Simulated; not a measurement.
Zn2TeS, ordered on the zincblende lattice (P-4m2) with 4 atoms a cell, relaxed with r2SCAN: 6 runs in a plane-wave code, each a calculation of independent-particle optics. It is tetragonal, P-4m2 (No. 115); a = 4.082 Å, c = 5.724 Å in the conventional setting, 23.85 Å³ an atom. S has 4 Zn at 2.39 Å; Zn has 2 S at 2.39 Å and 2 Te at 2.60 Å; Te has 4 Zn at 2.60 Å. Values at 0 K without nuclear motion; spin polarisation is off, and the phase may be a hypothetical one.

```yaml
crystal:
  lattice:
    - [4.08247, 0.00000, 0.00000]
    - [0.00000, 4.08247, 0.00000]
    - [0.00000, 0.00000, 5.72430]
  atoms:
    - { symbol: S, position: [0.00000, 0.00000, 0.00000] }
    - { symbol: Zn, position: [0.00000, 0.50000, 0.78134] }
    - { symbol: Te, position: [0.50000, 0.50000, 0.50000] }
    - { symbol: Zn, position: [0.50000, 0.00000, 0.21866] }
```

On meshes this coarse, single peaks can be features of the mesh. No local fields, no excitons; the zone sum runs over the cells of the mesh, and ε∞ includes the bands left out of the spectrum. Up to four peaks are listed, those above 15 % of the tallest and inside the complete range; the four can differ from row to row. Rows marked drawn have settings drawn at random (some not listed).

| functional | k mesh | broadening (eV) | scissors (eV) | range (eV) | settings | direct gap on the mesh before scissors (eV) | ε∞ xx | ε∞ yy | ε∞ zz | complete up to (eV) | tallest peaks of mean ε₂ (eV) |
| --- | --- | --- | --- | --- | --- | --- | --- | --- | --- | --- | --- |
| PBE | 6×6×4 | 0.1 | 0.00 | 0–12 | chosen | 0.97 | 8.03 | 8.03 | 8.11 | 12.0 | 4.95 5.80 6.40 7.45 |
| r2SCAN | 6×6×4 | 0.1 | 0.00 | 0–12 | chosen | 1.42 | 6.91 | 6.91 | 7.02 | 12.0 | 5.30 6.25 6.85 7.85 |
| PBE | 6×6×4 | 0.1 | 0.95 (to HSE06) | 0–12 | chosen | 0.97 | 6.82 | 6.82 | 6.89 | 12.0 | 5.90 6.75 7.35 8.40 |
| PBE | 4×4×2 | 0.4 | 0.60 | 2–30 | drawn | 0.96 | 7.24 | 7.24 | 7.32 | 30.0 | 5.55 |
| PBEsol | 6×6×4 | 0.4 | 1.00 | 2–30 | drawn | 0.86 | 7.00 | 7.00 | 7.08 | 30.0 | 5.90 |
| PBE | 4×4×2 | 0.4 | 0.30 | 2–15 | drawn | 0.96 | 7.63 | 7.63 | 7.71 | 15.0 | 5.25 |

No spin-orbit coupling is included; it can move band edges with weight on the heavy atoms by tenths of an eV.

Run times: 6 timed runs behind this (inputs of 4 atoms) needed 13 to 71 s of wall time each (median 31 s), on 4 threads of Arm Neoverse V1. Launch command: `dft run input.yaml --threads 4 --pin off --max-ram 3686MiB --backend cpu --events-out ev --progress --plain --runs-dir out`. The hosts were shared, and the program was a development build.
